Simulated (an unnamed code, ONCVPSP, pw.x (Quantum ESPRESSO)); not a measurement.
**pw.x on diamond Si: one setting changed**

Potential: optimised norm-conserving Vanderbilt (ONCV), ONCVPSP 4.0.1.1 (patched build), PBEsol; core [Ne], reference 3s2 3p1; waves: 3s: rc 1.50 bohr, ncon 4, nbas 7, qcut 4.4 1/bohr, 2 projectors, debl 1.2 Ha; 3p: rc 2.30 bohr, ncon 4, nbas 9, qcut 4.3 1/bohr, 2 projectors, debl 2.5 Ha; d scattering state at 0.04 Ha: rc 1.50 bohr, ncon 3, nbas 6, qcut 6 1/bohr, local; local part: the d channel; core correction: polynomial model core, fcfact 0.5.

The reference run (k-mesh 9³, cutoffs 65/260 Ry, Fermi–Dirac 0.01 Ry, mixing_beta 0.4, conv_thr 1e-9, no spin) gives -0.04 GPa at 20.005 Å³/atom, where all-electron LAPW gives 0.14 GPa. This run, with its own iteration cap, changes conv_thr to 1.0, a wrong or extreme entry chosen on purpose.

```
&control
  calculation='scf', prefix='x', pseudo_dir='./', outdir='./tmp', tstress=.true., disk_io='none'
/
&system
  ibrav=0, nat=2, ntyp=1, ecutwfc=65, ecutrho=260, nbnd=11,
  occupations='smearing', smearing='fd', degauss=0.01
/
&electrons
  conv_thr=1, mixing_beta=0.4, electron_maxstep=70
/
ATOMIC_SPECIES
Si 1.0 Si.UPF
CELL_PARAMETERS angstrom
  0.00000000 2.71464380 2.71464380
  2.71464380 0.00000000 2.71464380
  2.71464380 2.71464380 0.00000000
ATOMIC_POSITIONS crystal
Si 0.0000 0.0000 0.0000
Si 0.2500 0.2500 0.2500
K_POINTS automatic
9 9 9 0 0 0
```

```bash
pw.x < Si.scf.in > Si.scf.out
```

Problem. How does the run end?

Solution. It converges in 1 iterations; the free energy moves by +33.4 meV/atom and the pressure by -8.80 GPa. The result is not a property of the crystal.

```
Message from routine setup:
     using ibrav=0 with symmetry is DISCOURAGED, use correct ibrav instead
     lattice parameter (alat)  =       7.2548  a.u.
     unit-cell volume          =     270.0009 (a.u.)^3
     number of electrons       =         8.00
     number of Kohn-Sham states=           11
     kinetic-energy cutoff     =      65.0000  Ry
     charge density cutoff     =     260.0000  Ry
     scf convergence threshold =      1.0E+00
     Exchange-correlation= PBESOL
     number of k points=    35  Fermi-Dirac smearing, width (Ry)=  0.0100
     iteration #  1     ecut=    65.00 Ry     beta= 0.40
     the Fermi energy is     6.6838 ev
!    total energy              =     -21.22397850 Ry
     estimated scf accuracy    <       0.06209535 Ry
     smearing contrib. (-TS)   =      -0.00063362 Ry
     The total energy is F=E-TS. E is the sum of the following terms:
     one-electron contribution =       5.10431085 Ry
     hartree contribution      =       0.99246791 Ry
     xc contribution           =     -10.51897564 Ry
     ewald contribution        =     -16.80114799 Ry
     convergence has been achieved in   1 iterations
          total   stress  (Ry/bohr**3)                   (kbar)     P=      -88.43
     Message from routine punch:
     Nothing written, as per user request (disk_io='none')
```

The run took about 7.5 s on one core of a shared host (Neoverse-N1, 64 threads, 124 GiB, load 54).

The version of Quantum ESPRESSO was 7.5.
